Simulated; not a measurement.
Phonon dispersion of AlH3

Computed with DFT PBE, scalar-relativistic, plane waves, PAW. Plane waves to 420 eV; Γ-centred k mesh 8×6×4; fixed occupations. No spin polarisation. Phonons by linear response, acoustic sum rule imposed.

The cell, relaxed at this level:
```xyz
16
Lattice="3.6915 0.0001 0.0508 0.1643 5.0000 -0.0644 1.7376 0.1053 7.8994" Properties=species:S:1:pos:R:3 pbc="T T T"
Al    3.7162    1.2657    1.2087
Al    1.8772    3.8397    6.6770
Al    2.7967    2.5527    3.9429
Al    0.8688    0.0527    3.9497
H     1.8716    1.2647    1.1124
H     3.7218    3.8407    6.7734
H     0.0821    2.5000   -0.0322
H     0.0000    0.0000    0.0000
H     3.6826    2.4725    2.4477
H     3.7156    0.0927    2.4800
H     1.9107    2.6329    5.4381
H     1.8778    5.0128    5.4058
H     1.9254    3.7925    3.1488
H     1.8411    1.2946    3.3436
H     3.7523    3.8108    4.5421
H     3.6680    1.3129    4.7369
```

The cell was found from a structure generator's guess, not taken from experiment. The q mesh is coarse, so values between its points are rough.

Force constants from linear response on a 2×2×1 q mesh.

Q: Is the structure dynamically stable on the q mesh?

A: Yes, on this mesh: no mode is imaginary.

Q: Give the frequencies (cm⁻¹) at the zone-boundary points of high symmetry (interpolated where a point lies off the q mesh).

A:
```tsv
point	q	frequencies
X	0.000 0.000 0.500	51 67 80 106 115 164 212 232 292 305 334 367 367 391 418 490 603 639 640 681 688 738 743 751 763 833 846 915 962 964 988 1060 1076 1095 1106 1154 1251 1276 1427 1547 1584 1736 1736 1767 1777 1848 1981 2004
Y	0.000 -0.500 0.000	81 81 169 169 191 191 216 216 296 296 345 345 481 481 520 520 564 565 632 632 706 706 752 752 785 785 868 868 960 960 1038 1038 1092 1092 1104 1104 1265 1265 1563 1563 1597 1598 1699 1699 1920 1920 1963 1963
Z	0.500 0.000 0.500	124 198 202 236 242 246 262 273 308 320 349 369 369 374 500 603 604 618 644 648 691 712 751 777 829 852 860 875 965 965 1026 1043 1054 1056 1077 1080 1092 1307 1522 1561 1580 1667 1706 1736 1747 1942 1946 1950
R2	0.500 0.500 0.000	149 166 178 214 231 260 285 285 314 317 330 359 434 438 537 553 632 636 658 674 693 711 741 791 804 843 862 881 923 1000 1040 1046 1051 1068 1070 1089 1128 1161 1458 1527 1606 1644 1734 1836 1851 1887 1888 1947
T2	0.500 0.500 0.500	150 167 177 205 231 264 283 284 315 317 326 360 436 438 552 561 626 637 653 671 693 708 742 790 802 841 861 885 923 1007 1039 1047 1053 1069 1072 1086 1122 1159 1461 1530 1604 1639 1733 1834 1849 1888 1892 1948
U2	0.500 0.000 0.000	147 198 203 235 241 242 259 275 306 315 346 364 370 377 496 602 602 617 649 652 686 712 755 780 826 852 858 876 963 967 1010 1048 1054 1059 1076 1082 1100 1308 1507 1575 1581 1664 1706 1740 1748 1942 1942 1949
V2	0.000 0.500 0.500	78 78 121 121 208 209 241 244 303 304 332 335 481 482 520 521 560 560 645 646 688 689 751 751 804 805 864 864 962 962 1031 1031 1090 1090 1107 1108 1265 1265 1551 1551 1620 1620 1697 1697 1917 1917 1957 1958
```

Cost: the PBE phonon run behind this took 11 min on 4 threads of Arm Neoverse V2, with a peak memory of 1.6 GiB. Command: `dft run input.yaml --threads 4 --pin off --max-ram 8192MiB --backend cpu --events-out ev --progress --plain --runs-dir out`. The host was shared, so the time is rough. The program was a development build.
